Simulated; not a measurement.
Zr2Zn3N2 under compression: one row to predict

The cell was found from a proposed guess, not taken from experiment.

Level of theory: DFT PBE, scalar-relativistic, plane waves, PAW. The final run on the 7-atom cell used 420 eV, a Γ-centred 14×14×14 mesh, 0.10 eV smearing and no spin polarisation.

```
Zr Zn N
1.0
    -1.61749    1.61749    9.18555
     1.61749   -1.61749    9.18555
     1.61749    1.61749   -9.18555
Zr Zn N
2 3 2
Direct
  0.18518 0.18518 0.00000
  0.81482 0.81482 0.00000
  0.42597 0.42597 0.00000
  0.57403 0.57403 0.00000
  0.00000 0.00000 0.00000
  0.30505 0.30505 0.00000
  0.69495 0.69495 0.00000
```

The cell was set to several volumes, with shape and atoms relaxed at each where symmetry leaves them free. Pressure is positive in compression, and energies count from the lowest row. No row has a gap on its mesh.

| row | V (Å³/atom) | P (GPa) | ΔE (meV/atom) |
| --- | --- | --- | --- |
| 1 | 12.085 | 21.60 | 91.8 |
| 2 | 12.497 | 14.10 | 46.3 |
| 3 | 12.909 | ? | ? |
| 4 | 13.320 | 3.75 | 4.8 |
| 5 | 13.732 | 0.01 | 0.0 |
| 6 | 14.144 | -2.25 | 3.3 |
| 7 | 14.556 | -3.54 | 10.4 |
| 8 | 15.106 | -4.55 | 24.2 |

Question: Find B = −V·ΔP/ΔV from rows 4 and 6 and from rows 1 and 2, and from the two its slope B′ and its value B0 at zero pressure.

Answer: Rows 4 and 6 give −(13.320 + 14.144)/2 × (-2.25 − (3.75))/(14.144 − 13.320) = 100.0 GPa at a mean pressure of 0.75 GPa. Rows 1 and 2 give −(12.085 + 12.497)/2 × (14.10 − (21.60))/(12.497 − 12.085) = 223.7 GPa at a mean pressure of 17.85 GPa. So B′ = (223.7 − 100.0)/(17.85 − (0.75)) = 7.23 and B0 = 100.0 − 7.23 × (0.75) = 94.6 GPa. A third-order Birch–Murnaghan fit to all the energies gives B0 = 87.3 GPa and B′ = 11.6.

Question: Estimate the pressure and energy of row 3.

Answer: From row 5, V0 = 13.732 × (1 + (0.01)/94.6) = 13.733 Å³/atom. Murnaghan's form P = (B0/B′)·[(V0/V)^B′ − 1] gives (94.6/7.23) × [(13.733/12.909)^7.23 − 1] = 7.38 GPa; the computed pressure is 7.85 GPa, so the estimate is off by -0.47 GPa. The work of compression from row 4, with the mean of the two pressures, gives ΔE = 4.8 + (7.38 + 3.75)/2 × (13.320 − 12.909)/160.2 × 1000 = 19.1 meV/atom (1 eV/Å³ = 160.2 GPa); the computed value is 18.4 meV/atom.

All volumes keep the k mesh of the relaxed cell. A later test with randomly moved atoms came back to the same energy, though modes that don't fit the test's cell weren't probed.

Wall-clock times with 7 atoms in the input, where recorded: PBE fixed-volume relaxation (7 runs), 1.9 to 5.3 min each; PBE cell relaxation (2 runs), 34 s to 7.5 min each. They ran on one thread of Intel Xeon 6975P-C (Granite Rapids). Launch command: `dft run input.yaml --threads 1 --pin off --max-ram 2560MiB --backend cpu --events-out ev --progress --plain --runs-dir out`. Each time covers all that its run computed. The hosts were shared, so the times are rough. The program was a development build.
